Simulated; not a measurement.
**FeS: relaxation of cell and atoms**

Theory: DFT, PBE, PAW with the program's default frozen-core files, scalar-relativistic.

Command: `dft run input.yaml --threads 1 --pin off --max-ram 3072MiB --backend cpu --events-out ev --progress --plain --runs-dir out` The run took 100 s on 1 thread of Intel(R) Xeon(R) Platinum 8488C (Sapphire Rapids), with other jobs on the host, peak memory 0.47 GiB.

```yaml
crystal:
  lattice:
    - [0.0, 2.5322603682, 2.5322603682]
    - [2.5322603682, 0.0, 2.5322603682]
    - [2.5322603682, 2.5322603682, 0.0]
  atoms:
    - { symbol: Fe, position: [0.0, 0.0, 0.0], spin: 3.0 }
    - { symbol: S, position: [0.25, 0.25, 0.25] }
magnetization:
  spin_polarized: true
kpoints:
  mp_grid: { grid: [14, 14, 14] }
scf:
  occupations: { method: fermi_dirac, width: 0.08 }
hamiltonian:
  xc: pbe
  pseudopotentials: { kind: paw }
output:
  forces: true
  stress: true
relax:
  f_tol: 0.005
  max_steps: 80
  cell: {}
```

The run is spin-polarised from parallel moments and ends with 0.36 μB in the cell; other orders may lie lower.

The cell is built from the zincblende type as a first guess.

The cutoff is 420 eV; energies and pressures of the walk include the program's estimate of the Pulay term.

Each frame lists the cell vectors (Å), then Cartesian positions (Å); symmetry keeps all forces zero. Free energies count from the first step, -5383.1088 eV.

The walk took 5 evaluations in all; steps that aren't listed are left out.

Step 1: E = 0.0 meV, P = -7.61 GPa

```
cell 0.0000 2.5323 2.5323 2.5323 0.0000 2.5323 2.5323 2.5323 0.0000
Fe    0.0000    0.0000    0.0000
S     1.2661    1.2661    1.2661
```

Step 2:

```
cell 0.0000 2.5009 2.5009 2.5009 0.0000 2.5009 2.5009 2.5009 0.0000
Fe    0.0000    0.0000    0.0000
S     1.2504    1.2504    1.2504
```

Step 3: E = -58.2 meV, P = 0.64 GPa

```
cell 0.0000 2.4673 2.4673 2.4673 0.0000 2.4673 2.4673 2.4673 0.0000
Fe    0.0000    0.0000    0.0000
S     1.2337    1.2337    1.2337
```

Task: Give the energy, pressure of step 2.

Result: E = -44.1 meV, P = -4.03 GPa
```
Fe    0.0000    0.0000    0.0000
S     1.2504    1.2504    1.2504
```

Task: How does the relaxation end?

Result: It converges, with a = 4.944 Å, b = 4.944 Å, c = 4.944 Å, α = 90.00°, β = 90.00°, γ = 90.00° (conventional cell, space group F-43m). The last solve (on a basis chosen afresh for the final cell, so its energy is not quite comparable) gives E = -58.0 meV, P = -0.04 GPa:
```
cell 0.0000 2.4718 2.4718 2.4718 0.0000 2.4718 2.4718 2.4718 0.0000
Fe    0.0000    0.0000    0.0000
S     1.2359    1.2359    1.2359
```
